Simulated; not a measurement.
The calculation used DFT PBE, scalar-relativistic, plane waves, PAW. All cells share a 420 eV cutoff and Γ-centred k meshes spaced at most about 0.3 Å⁻¹ (about 0.25 or finer for metals, 2π included). No spin polarisation.

These are static total energies at zero pressure.

Question: Which of these relaxed structures of InGe₃S₂ is the lowest in energy?
A. Space group I4/mmm (No. 139), tetragonal, a = 5.543 Å, c = 9.631 Å. In has 4 Ge at 2.77 Å; Ge on a site of symmetry mmm has 2 S at 2.41 Å, 2 Ge at 2.77 Å and 2 In at 2.77 Å; around Ge on a site of symmetry 4/mmm lie 4 Ge at 2.77 Å; S is surrounded by 2 Ge at 2.41 Å.
B. Space group P6/mmm (No. 191), hexagonal, a = 6.568 Å, c = 3.760 Å. In is surrounded by 2 In at 3.76 Å, 12 Ge at 3.78 Å and 6 S at 3.79 Å; Ge has 4 S at 2.67 Å, 4 Ge at 3.28 Å, 2 Ge at 3.76 Å and 4 In at 3.78 Å; around S lie 6 Ge at 2.67 Å, 5 S at 3.76–3.79 Å and 3 In at 3.79 Å.

Answer: B. The other, A, lies 128 meV/atom higher. Both come from invented guesses. The lowest form computed isn't among them: it has space group P-3m1 (No. 164), 21.3 Å³/atom and lies 141 meV/atom below the best shown. Even the lowest of the cells shown lies +0.17 eV/atom against the elements.

In P6/mmm, I4/mmm an odd number of electrons in the primitive cell allows no gap without spin; a larger cell or a magnetic state could open one. Cells relaxed within their symmetry can be saddle points. Some candidate types were left out of the draw beforehand, so a known form may be missing.
